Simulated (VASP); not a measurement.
# BeH2O2 (P2_12_12_1) in VASP: settings compared

One crystal, BeH2O2, is run at these levels: r2SCAN, PBEsol; tasks: electric field gradients.

Program: VASP 6.6.1. These are calculated values, not measurements. Logs are shortened: lines on timing, memory, paths and dates and some standing lists are left out, and cuts for length are marked.

## (1) The crystal as given

Symmetry: P2_12_12_1, No. 19, orthorhombic system. The conventional cell has a = 4.536 Å, b = 4.632 Å, c = 7.038 Å, α = 90.00°, β = 90.00°, γ = 90.00°. Be (site symmetry 1) is surrounded by 4 O at 1.63 to 1.66 Å. Around H (site symmetry 1) lie 1 O at 0.99 Å. Around H (site symmetry 1) lie 1 O at 0.99 Å. Around O (site symmetry 1) lie 1 H at 0.99 Å. Around O (site symmetry 1) lie 1 H at 0.99 Å.

The cell comes from a database or a generator and needn't be the stable form of this composition.

## (2) Electric field gradients, r2SCAN

The input, POSCAR:

```
BeH2O2
1.0
    4.5356000000      0.0000000000      0.0000000000
    0.0000000000      4.6317000000      0.0000000000
    0.0000000000      0.0000000000      7.0379000000
Be H O
4 8 8
Direct
    0.0426908791      0.6922762035      0.6260397378
    0.4573091209      0.3077237965      0.1260397378
    0.5426908791      0.8077237965      0.3739602622
    0.9573091209      0.1922762035      0.8739602622
    0.2762491387      0.0894421828      0.5787313005
    0.2237508613      0.9105578172      0.0787313005
    0.7762491387      0.4105578172      0.4212686995
    0.7237508613      0.5894421828      0.9212686995
    0.3526449818      0.4107565471      0.7847727946
    0.1473550182      0.5892434529      0.2847727946
    0.8526449818      0.0892434529      0.2152272054
    0.6473550182      0.9107565471      0.7152272054
    0.1713158506      0.1145781718      0.0565992532
    0.3286841494      0.8854218282      0.5565992532
    0.6713158506      0.3854218282      0.9434007468
    0.8286841494      0.6145781718      0.4434007468
    0.1557014308      0.3938287796      0.7257349637
    0.3442985692      0.6061712204      0.2257349637
    0.6557014308      0.1061712204      0.2742650363
    0.8442985692      0.8938287796      0.7742650363
```

The input, INCAR.step1:

```
SYSTEM = BeH2O2
PREC = Accurate ; ENCUT = 520
ISMEAR = -1 ; SIGMA = 0.02
LREAL = Auto ; LASPH = .True.
NELM = 100 ; NBANDS = 48
GGA = PE ; ALGO = Normal
EDIFF = 1E-4 ; LWAVE = .True.
LCHARG = .False.
```

The input, INCAR.step2:

```
SYSTEM = BeH2O2
PREC = Accurate ; ENCUT = 520
EDIFF = 1E-8 ; ISMEAR = -1
SIGMA = 0.02 ; LREAL = Auto
LASPH = .True. ; NELM = 100
ALGO = Normal ; ISIF = 2
LWAVE = .False. ; LCHARG = .False.
METAGGA = R2SCAN ; LMIXTAU = .True.
LEFG = .True. ; NBANDS = 48
ISTART = 1
```

The input, KPOINTS:

```
Automatic mesh
0
Gamma
  5 5 3
  0 0 0
```

Potentials or basis: VASP PAW PBE potentials, release 64 (Be, H, O).

The run is started by

```bash
> cat potpaw_PBE.64/Be/POTCAR potpaw_PBE.64/H/POTCAR potpaw_PBE.64/O/POTCAR > POTCAR
> cp INCAR.step1 INCAR
> mpirun -np 1 vasp_std > vasp.out
> cp INCAR.step2 INCAR
> mpirun -np 1 vasp_std > vasp.out
```

OUTCAR:

```text
SYSTEM = BeH2O2
   PREC = Accurate
   ENCUT = 520
   EDIFF = 1E-8
   ISMEAR = -1
   LREAL = Auto
   LASPH = .True.
   NELM = 100
   ISIF = 2
   METAGGA = R2SCAN
   ISTART = 1

 ion  position               nearest neighbor table
   1  0.043  0.692  0.626-  17 1.63  14 1.65  16 1.65  20 1.66
   2  0.457  0.308  0.126-  18 1.63  13 1.65  15 1.65  19 1.66
   3  0.543  0.808  0.374-  19 1.63  16 1.65  14 1.65  18 1.66
   4  0.957  0.192  0.874-  20 1.63  15 1.65  13 1.65  17 1.66
   5  0.276  0.089  0.579-  14 0.99
   6  0.224  0.911  0.079-  13 0.99
   7  0.776  0.411  0.421-  16 0.99
   8  0.724  0.589  0.921-  15 0.99
   9  0.353  0.411  0.785-  17 0.99
  10  0.147  0.589  0.285-  18 0.99
  11  0.853  0.089  0.215-  19 0.99
  12  0.647  0.911  0.715-  20 0.99
  13  0.171  0.115  0.057-   6 0.99   2 1.65   4 1.65
  14  0.329  0.885  0.557-   5 0.99   1 1.65   3 1.65
  15  0.671  0.385  0.943-   8 0.99   4 1.65   2 1.65
  16  0.829  0.615  0.443-   7 0.99   3 1.65   1 1.65
  17  0.156  0.394  0.726-   9 0.99   1 1.63   4 1.66
  18  0.344  0.606  0.226-  10 0.99   2 1.63   3 1.66
  19  0.656  0.106  0.274-  11 0.99   3 1.63   2 1.66
  20  0.844  0.894  0.774-  12 0.99   4 1.63   1 1.66

  LATTYP: Found a simple orthorhombic cell.
 ALAT       =     4.5356000000
 B/A-ratio  =     1.0211879354
 C/A-ratio  =     1.5517020901

  Lattice vectors:

 A1 = (   4.5356000000,   0.0000000000,   0.0000000000)
 A2 = (   0.0000000000,   4.6317000000,   0.0000000000)
 A3 = (   0.0000000000,   0.0000000000,   7.0379000000)

Analysis of symmetry for initial positions (statically):
=====================================================================
 Subroutine PRICEL returns:
 Original cell was already a primitive cell.

 Routine SETGRP: Setting up the symmetry group for a
 simple orthorhombic supercell.

 Subroutine GETGRP returns: Found  4 space group operations
 (whereof  1 operations were pure point group operations)
 out of a pool of  8 trial point group operations.

The static configuration has the point symmetry C_1 .
 The point group associated with its full space group is D_2 .

Analysis of symmetry for dynamics (positions and initial velocities):
=====================================================================
 Subroutine PRICEL returns:
 Original cell was already a primitive cell.

 Routine SETGRP: Setting up the symmetry group for a
 simple orthorhombic supercell.

 Subroutine GETGRP returns: Found  4 space group operations
 (whereof  1 operations were pure point group operations)
 out of a pool of  8 trial point group operations.

The dynamic configuration has the point symmetry C_1 .
 The point group associated with its full space group is D_2 .

 Subroutine INISYM returns: Found  4 space group operations
 (whereof  1 operations are pure point group operations),
 and found     1 'primitive' translations

----------------------------------------------------------------------------------------

                                     Primitive cell

  volume of cell :     147.8490

  direct lattice vectors                    reciprocal lattice vectors
     4.535600000  0.000000000  0.000000000     0.220477996  0.000000000  0.000000000
     0.000000000  4.631700000  0.000000000     0.000000000  0.215903448  0.000000000
     0.000000000  0.000000000  7.037900000     0.000000000  0.000000000  0.142087839

  length of vectors
     4.535600000  4.631700000  7.037900000     0.220477996  0.215903448  0.142087839

  position of ions in fractional coordinates (direct lattice)
     0.042690879  0.692276204  0.626039738
     0.457309121  0.307723796  0.126039738
     0.542690879  0.807723796  0.373960262
     0.957309121  0.192276204  0.873960262
     0.276249139  0.089442183  0.578731301
     0.223750861  0.910557817  0.078731301
[... 105 lines left out ...]
   NSW    =      0    number of steps for IOM
   IBRION =     -1    ionic relax: 0-MD 1-quasi-New 2-CG
   NFREE  =      0    steps in history (QN), initial steepest desc. (CG)
   ISIF   =      2    stress and relaxation
   ISYM   =      2    0-nonsym 1-usesym 2-fastsym
   POTIM  = 0.5000    time-step for ionic-motion
   TEBEG  =    0.0;   TEEND  =   0.0 temperature during run
   PSTRESS=    0.0 pullay stress
   NELECT =      64.0000    total number of electrons
   NUPDOWN=      -1.0000    fix difference up-down
   EMIN   =  10.00;   EMAX   =-10.00  energy-range for DOS
   EFERMI =   0.00;   METHOD = LEGACY
   ISMEAR =    -1;   SIGMA  =   0.02  broadening in eV -4-tet -1-fermi 0-gaus
   EFERMI_NEDOS =   21; number of points for ismear=-14 and -15
   IALGO  =     38    algorithm
   IMIX   =      4    mixing-type and parameters
     AMIX     =   0.40;   BMIX     =  1.00
     AMIX_MAG =   1.60;   BMIX_MAG =  1.00
  volume/ion in A,a.u.               =       7.39        49.89
  Fermi-wavevector in a.u.,A,eV,Ry     =   1.238403  2.340243 20.866473  1.533643
  Thomas-Fermi vector in A             =   2.372930
   LORBIT       =      0    0 simple, 1 ext, 2 COOP (PROOUT), +10 PAW based schemes
   METAGGA = R2SCAN    functional components
   LHFCALC =     F    Hartree Fock is set to
   AEXX    =    0.0000 exact exchange contribution
   IVDW    =     0    specifies the selected vdW correction
   LEPSILON=     F    determine dielectric tensor
   LRPA    =     F    only Hartree local field effects (RPA)
 non-spin polarized calculation
  energy-cutoff  :      520.00
  volume of cell :      147.85
 maximum number of plane-waves:      3997
 NGX is ok and might be reduce to    36
   NGX = 17   NGY = 17   NGZ = 27

 number of electron      63.9999991 magnetization

 Free energy of the ion-electron system (eV)
  ---------------------------------------------------
  ext. energy  EPLUGINS =         0.00000000
  ---------------------------------------------------
  free energy    TOTEN  =      -129.37813822 eV

  energy without entropy =     -129.37813822  energy(sigma->0) =     -129.37813822

 E-fermi :  -0.4111     XC(G=0):  -9.7660

 val. band max:       -0.8592156353   @ k =   0.0000   0.0000   0.0000
 cond. band min:       5.3514097398   @ k =   0.0000   0.0000   0.0000
 fundamental gap:      6.2106253751
 Fermi energy:        -0.4110864502

 k-point     1 :       0.0000    0.0000    0.0000
  band No.  band energies     occupation
      1     -20.4564      2.00000
      2     -19.7669      2.00000
      3     -19.5317      2.00000
      4     -19.1423      2.00000
      5     -19.1047      2.00000
      6     -19.0851      2.00000
[... 835 lines left out ...]
     43      12.3788      0.00000
     44      12.5726      0.00000
 [bands above 44 left out]

------------------------ aborting loop because EDIFF is reached ----------------------------------------

  FORCE on cell =-STRESS in cart. coord.  units (eV):
  Direction    XX          YY          ZZ          XY          YZ          ZX
  --------------------------------------------------------------------------------------
  -------------------------------------------------------------------------------------
  Total       -3.4013463     -2.4605966     -2.6754535      0.0000000      0.0000000      0.0000000
  in kB      -36.8589686    -26.6644566    -28.9927716      0.0000000      0.0000000      0.0000000
  external PRESSURE =     -30.8387323 kB  Pullay stress =       0.0000000 kB

 VOLUME and BASIS-vectors are now :
 -----------------------------------------------------------------------------
  energy-cutoff  :      520.00
  volume of cell :      147.85
      direct lattice vectors                 reciprocal lattice vectors
     4.535600000  0.000000000  0.000000000     0.220477996  0.000000000  0.000000000
     0.000000000  4.631700000  0.000000000     0.000000000  0.215903448  0.000000000
     0.000000000  0.000000000  7.037900000     0.000000000  0.000000000  0.142087839

 POSITION                                       TOTAL-FORCE (eV/Angst)
 -----------------------------------------------------------------------------------
      0.19363      3.20642      4.40601         0.011830     -0.021866      0.002116
      2.07417      1.42528      0.88706        -0.011830      0.021866      0.002116
      2.46143      3.74113      2.63189         0.011830      0.021866     -0.002116
      4.34197      0.89057      6.15084        -0.011830     -0.021866     -0.002116
      1.25296      0.41427      4.07305         0.079329     -0.273490     -0.041900
      1.01484      4.21743      0.55410        -0.079329      0.273490     -0.041900
[... 12 lines left out ...]
      2.97400      0.49175      1.93025         0.195919     -0.090949     -0.163733
      3.82940      4.13995      5.44920        -0.195919      0.090949     -0.163733
 -----------------------------------------------------------------------------------
    total drift:                               -0.000000      0.000000      0.000000

  FREE ENERGIE OF THE ION-ELECTRON SYSTEM (eV)
  ---------------------------------------------------
  free  energy   TOTEN  =      -129.3781382176 eV

  energy  without entropy=     -129.3781382176  energy(sigma->0) =     -129.37813822

 Electric field gradients (V/A^2)
---------------------------------------------------------------------
 ion       V_xx      V_yy      V_zz      V_xy      V_xz      V_yz
---------------------------------------------------------------------
   1      -0.082    -0.630     0.712     0.116    -0.384     0.481
   2      -0.082    -0.630     0.712     0.116     0.384    -0.481
   3      -0.082    -0.630     0.712    -0.116     0.384     0.481
   4      -0.082    -0.630     0.712    -0.116    -0.384    -0.481
   5     -13.726    30.075   -16.348   -10.672    -2.224     6.341
   6     -13.726    30.075   -16.348   -10.672     2.224    -6.341
[... 12 lines left out ...]
  19      77.977   -44.413   -33.564   -15.881   -55.185   -16.098
  20      77.977   -44.413   -33.564   -15.881    55.185    16.098
---------------------------------------------------------------------

 Electric field gradients after diagonalization (V/A^2)
 (convention: |V_zz| > |V_xx| > |V_yy|)
----------------------------------------------------------------------
 ion       V_xx      V_yy      V_zz     asymmetry (V_yy - V_xx)/ V_zz
----------------------------------------------------------------------
   1      -0.858    -0.115     0.973       0.763
   2      -0.858    -0.115     0.973       0.763
   3      -0.858    -0.115     0.973       0.763
   4      -0.858    -0.115     0.973       0.763
   5     -17.622   -15.811    33.433       0.054
   6     -17.622   -15.811    33.433       0.054
[... 12 lines left out ...]
  19     -72.237   -28.942   101.179       0.428
  20     -72.237   -28.942   101.179       0.428
----------------------------------------------------------------------

           NMR quadrupolar parameters

 Cq : quadrupolar parameter    Cq=e*Q*V_zz/h
 eta: asymmetry parameters     (V_yy - V_xx)/ V_zz
 Q  : nuclear electric quadrupole moment in mb (millibarn)
----------------------------------------------------------------------
 ion       Cq(MHz)       eta       Q (mb)
----------------------------------------------------------------------
   1       0.002       0.763       1.000
   2       0.002       0.763       1.000
   3       0.002       0.763       1.000
   4       0.002       0.763       1.000
   5       0.081       0.054       1.000
   6       0.081       0.054       1.000
[... 12 lines left out ...]
  19       0.245       0.428       1.000
  20       0.245       0.428       1.000
----------------------------------------------------------------------
```

Run time: 7.5 min. Hardware: 1 thread of AMD EPYC 9R14 (Zen 4), shared host; peak memory 0.28 GiB.

What came out:

```yaml
Free_energy: -129.3781 eV
Pressure: -3.1 GPa
Largest_force: 0.288 eV/Å
Band_gap_on_the_k_mesh: 6.21 eV, direct
```

Forces in eV/Å, atoms in the order of the input:
```
Be   0.012 -0.022  0.002
Be  -0.012  0.022  0.002
Be   0.012  0.022 -0.002
Be  -0.012 -0.022 -0.002
H    0.079 -0.273 -0.042
H   -0.079  0.273 -0.042
H    0.079  0.273  0.042
H   -0.079 -0.273  0.042
H   -0.248 -0.032 -0.138
H    0.248  0.032 -0.138
H   -0.248  0.032  0.138
H    0.248 -0.032  0.138
O    0.117 -0.233 -0.015
O   -0.117  0.233 -0.015
O    0.117  0.233  0.015
O   -0.117 -0.233  0.015
O    0.196  0.091  0.164
O   -0.196 -0.091  0.164
O    0.196 -0.091 -0.164
O   -0.196  0.091 -0.164
```

Electric field gradients, principal values (V/Å²):
| atom | Vxx | Vyy | Vzz |
| --- | --- | --- | --- |
| 1 Be | -0.115 | -0.858 | 0.973 |
| 2 Be | -0.115 | -0.858 | 0.973 |
| 3 Be | -0.115 | -0.858 | 0.973 |
| 4 Be | -0.115 | -0.858 | 0.973 |
| 5 H | -15.811 | -17.622 | 33.433 |
| 6 H | -15.811 | -17.622 | 33.433 |
| 7 H | -15.811 | -17.622 | 33.433 |
| 8 H | -15.811 | -17.622 | 33.433 |
| 9 H | -15.634 | -17.218 | 32.852 |
| 10 H | -15.634 | -17.218 | 32.852 |
| 11 H | -15.634 | -17.218 | 32.852 |
| 12 H | -15.634 | -17.218 | 32.852 |
| 13 O | -27.747 | -74.020 | 101.767 |
| 14 O | -27.747 | -74.020 | 101.767 |
| 15 O | -27.747 | -74.020 | 101.767 |
| 16 O | -27.747 | -74.020 | 101.767 |
| 17 O | -28.942 | -72.237 | 101.179 |
| 18 O | -28.942 | -72.237 | 101.179 |
| 19 O | -28.942 | -72.237 | 101.179 |
| 20 O | -28.942 | -72.237 | 101.179 |

Caveat: the PAW data sets were made with another functional, which shifts forces and pressure a little; an odd mesh through Γ misses points on the zone boundary, where band edges often lie.

(Continued in part 2 of 2.)
